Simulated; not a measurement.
Steps from a short run of molecular dynamics on a 2×2×1 supercell (16 atoms) of ZnCdS₂ (ordering on zincblende), relaxed with r2SCAN; forces from PBEsol in a plane-wave code, 2×2×2 mesh, Fermi-Dirac smearing of 0.039 eV, Langevin thermostat and barostat (NPT), set at 450 K. Spin polarisation is off, nuclei are classical, and the run is far too short for thermal averages. The structure comes from a prototype and may be hypothetical.

Question: At 4 fs the positions in Å are
```
cell (Å): 7.910 0.000 0.000; 0.000 7.910 0.000; 0.000 0.000 5.697
Zn   0.004   0.018  -0.026
S    0.004   1.982   1.273
Cd   1.981   1.974   2.846
S    1.978   0.010   4.435
Zn  -0.005   3.954   0.001
S   -0.018   5.933   1.274
Cd   1.981   5.928   2.844
S    1.969   3.945   4.426
Zn   3.941   0.005   0.011
S    3.941   1.967   1.295
Cd   5.949   1.970   2.850
S    5.931   0.010   4.443
Zn   3.963   3.976  -0.003
S    3.959   5.916   1.267
Cd   5.925   5.932   2.853
S    5.923   3.955   4.402
```
What are the forces, and how far does the free energy (smearing included) lie above that of step 0, with the atoms on their sites?

Answer: 1.0 meV an atom; forces in eV/Å:
```
cell (Å), as above: 7.910 0.000 0.000; 0.000 7.910 0.000; 0.000 0.000 5.697
Zn  -0.031  -0.096   0.176
S   -0.029  -0.029   0.061
Cd  -0.057   0.024   0.060
S    0.024  -0.124  -0.217
Zn  -0.039   0.048  -0.018
S    0.106   0.080   0.043
Cd  -0.073   0.002   0.029
S    0.050   0.081  -0.073
Zn   0.065  -0.014   0.031
S    0.169   0.131  -0.078
Cd  -0.079  -0.026  -0.049
S   -0.076  -0.081  -0.191
Zn  -0.066  -0.246  -0.027
S   -0.054   0.180   0.147
Cd   0.030   0.098   0.016
S    0.060  -0.027   0.090
```

Question: At 8 fs the positions in Å are
```
cell (Å): 7.897 0.000 0.000; 0.000 7.897 0.000; 0.000 0.000 5.688
Zn   0.009   0.036  -0.053
S    0.007   1.982   1.272
Cd   1.980   1.966   2.837
S    1.973   0.022   4.443
Zn  -0.012   3.946   0.001
S   -0.031   5.922   1.265
Cd   1.979   5.916   2.839
S    1.953   3.926   4.428
Zn   3.922   0.013   0.022
S    3.918   1.946   1.308
Cd   5.958   1.960   2.845
S    5.915   0.024   4.454
Zn   3.966   3.986  -0.007
S    3.955   5.887   1.260
Cd   5.907   5.922   2.852
S    5.907   3.947   4.377
```
What are the forces, and how far does the free energy (smearing included) lie above that of step 0, with the atoms on their sites?

Answer: 3.9 meV an atom; forces in eV/Å:
```
cell (Å), as above: 7.897 0.000 0.000; 0.000 7.897 0.000; 0.000 0.000 5.688
Zn  -0.106  -0.179   0.358
S   -0.055  -0.052   0.026
Cd  -0.126   0.065   0.147
S    0.073  -0.253  -0.394
Zn  -0.076   0.076  -0.008
S    0.174   0.168   0.075
Cd  -0.140  -0.014   0.050
S    0.144   0.158  -0.136
Zn   0.119  -0.091   0.056
S    0.387   0.302  -0.155
Cd  -0.190  -0.040  -0.104
S   -0.117  -0.189  -0.295
Zn  -0.146  -0.477  -0.070
S   -0.106   0.380   0.228
Cd   0.080   0.193   0.014
S    0.084  -0.049   0.209
```

Question: At 16 fs the positions in Å are
```
cell (Å): 7.860 0.000 0.000; 0.000 7.860 0.000; 0.000 0.000 5.660
Zn   0.024   0.074  -0.104
S    0.022   1.979   1.272
Cd   1.972   1.944   2.817
S    1.961   0.037   4.437
Zn  -0.029   3.923  -0.001
S   -0.054   5.896   1.249
Cd   1.969   5.881   2.827
S    1.925   3.894   4.429
Zn   3.887   0.027   0.031
S    3.854   1.898   1.324
Cd   5.968   1.943   2.833
S    5.887   0.062   4.464
Zn   3.972   3.992  -0.008
S    3.945   5.823   1.253
Cd   5.863   5.896   2.847
S    5.871   3.924   4.323
```
What are the forces, and how far does the free energy (smearing included) lie above that of step 0, with the atoms on their sites?

Answer: 17.4 meV an atom; forces in eV/Å:
```
cell (Å), as above: 7.860 0.000 0.000; 0.000 7.860 0.000; 0.000 0.000 5.660
Zn  -0.264  -0.315   0.739
S   -0.177  -0.089  -0.101
Cd  -0.282   0.210   0.426
S    0.249  -0.459  -0.652
Zn  -0.107   0.161   0.038
S    0.278   0.287   0.105
Cd  -0.253  -0.068   0.050
S    0.323   0.218  -0.277
Zn   0.212  -0.292   0.103
S    0.969   0.621  -0.281
Cd  -0.436  -0.087  -0.290
S   -0.272  -0.453  -0.471
Zn  -0.319  -0.914  -0.214
S   -0.234   0.830   0.342
Cd   0.208   0.403   0.028
S    0.106  -0.054   0.456
```

Question: At 20 fs the positions in Å are
```
cell (Å): 7.842 0.000 0.000; 0.000 7.842 0.000; 0.000 0.000 5.648
Zn   0.032   0.094  -0.128
S    0.036   1.980   1.269
Cd   1.966   1.933   2.809
S    1.953   0.045   4.426
Zn  -0.035   3.915  -0.004
S   -0.064   5.886   1.248
Cd   1.965   5.868   2.824
S    1.913   3.889   4.427
Zn   3.869   0.034   0.030
S    3.833   1.880   1.327
Cd   5.971   1.939   2.829
S    5.872   0.078   4.461
Zn   3.974   3.991  -0.012
S    3.939   5.796   1.253
Cd   5.846   5.882   2.844
S    5.854   3.908   4.295
```
What are the forces, and how far does the free energy (smearing included) lie above that of step 0, with the atoms on their sites?

Answer: 26.0 meV an atom; forces in eV/Å:
```
cell (Å), as above: 7.842 0.000 0.000; 0.000 7.842 0.000; 0.000 0.000 5.648
Zn  -0.396  -0.373   0.918
S   -0.300  -0.109  -0.162
Cd  -0.289   0.321   0.529
S    0.375  -0.554  -0.722
Zn  -0.132   0.213   0.064
S    0.343   0.326   0.058
Cd  -0.298  -0.092   0.015
S    0.400   0.183  -0.337
Zn   0.263  -0.393   0.128
S    1.161   0.743  -0.305
Cd  -0.499  -0.148  -0.427
S   -0.319  -0.565  -0.495
Zn  -0.387  -1.060  -0.265
S   -0.288   1.009   0.349
Cd   0.240   0.498   0.038
S    0.127   0.001   0.615
```

Question: At 24 fs the positions in Å are
```
cell (Å): 7.828 0.000 0.000; 0.000 7.828 0.000; 0.000 0.000 5.638
Zn   0.038   0.116  -0.150
S    0.052   1.982   1.268
Cd   1.960   1.921   2.804
S    1.944   0.049   4.415
Zn  -0.044   3.910  -0.006
S   -0.068   5.879   1.253
Cd   1.966   5.857   2.823
S    1.904   3.893   4.427
Zn   3.853   0.043   0.030
S    3.825   1.868   1.328
Cd   5.976   1.935   2.824
S    5.854   0.091   4.459
Zn   3.973   3.987  -0.014
S    3.930   5.773   1.259
Cd   5.834   5.870   2.842
S    5.843   3.894   4.270
```
What are the forces, and how far does the free energy (smearing included) lie above that of step 0, with the atoms on their sites?

Answer: 33.7 meV an atom; forces in eV/Å:
```
cell (Å), as above: 7.828 0.000 0.000; 0.000 7.828 0.000; 0.000 0.000 5.638
Zn  -0.559  -0.435   1.064
S   -0.426  -0.114  -0.227
Cd  -0.225   0.440   0.601
S    0.519  -0.614  -0.755
Zn  -0.137   0.269   0.099
S    0.371   0.357  -0.016
Cd  -0.357  -0.107  -0.018
S    0.455   0.087  -0.389
Zn   0.282  -0.500   0.139
S    1.230   0.846  -0.273
Cd  -0.533  -0.221  -0.551
S   -0.297  -0.662  -0.501
Zn  -0.411  -1.138  -0.299
S   -0.280   1.138   0.299
Cd   0.258   0.585   0.034
S    0.108   0.070   0.792
```

Question: At 32 fs the positions in Å are
```
cell (Å): 7.827 0.000 0.000; 0.000 7.827 0.000; 0.000 0.000 5.637
Zn   0.051   0.158  -0.176
S    0.067   2.002   1.260
Cd   1.956   1.902   2.803
S    1.942   0.051   4.404
Zn  -0.056   3.918  -0.008
S   -0.083   5.881   1.265
Cd   1.978   5.857   2.832
S    1.907   3.909   4.444
Zn   3.841   0.047   0.033
S    3.838   1.853   1.338
Cd   6.007   1.931   2.819
S    5.828   0.112   4.460
Zn   3.980   3.986  -0.020
S    3.919   5.759   1.286
Cd   5.827   5.870   2.848
S    5.841   3.885   4.259
```
What are the forces, and how far does the free energy (smearing included) lie above that of step 0, with the atoms on their sites?

Answer: 42.2 meV an atom; forces in eV/Å:
```
cell (Å), as above: 7.827 0.000 0.000; 0.000 7.827 0.000; 0.000 0.000 5.637
Zn  -0.861  -0.528   1.150
S   -0.444  -0.195  -0.232
Cd  -0.096   0.651   0.577
S    0.616  -0.683  -0.685
Zn  -0.102   0.389   0.090
S    0.468   0.431  -0.091
Cd  -0.530  -0.161  -0.042
S    0.421  -0.072  -0.486
Zn   0.276  -0.574   0.184
S    1.165   0.950  -0.212
Cd  -0.621  -0.217  -0.603
S   -0.059  -0.795  -0.422
Zn  -0.429  -1.100  -0.213
S   -0.201   1.139   0.040
Cd   0.287   0.638   0.076
S    0.110   0.127   0.868
```

Cost: the PBEsol dynamics run behind this (16 atoms in its input) needed 3.1 min of wall time on 4 threads of Arm Neoverse V1, with a peak memory of 1.4 GiB. Command: `dft run input.yaml --threads 4 --pin off --max-ram 3686MiB --backend cpu --events-out ev --progress --plain --runs-dir out`. The host was shared with other jobs. The program was a development build.
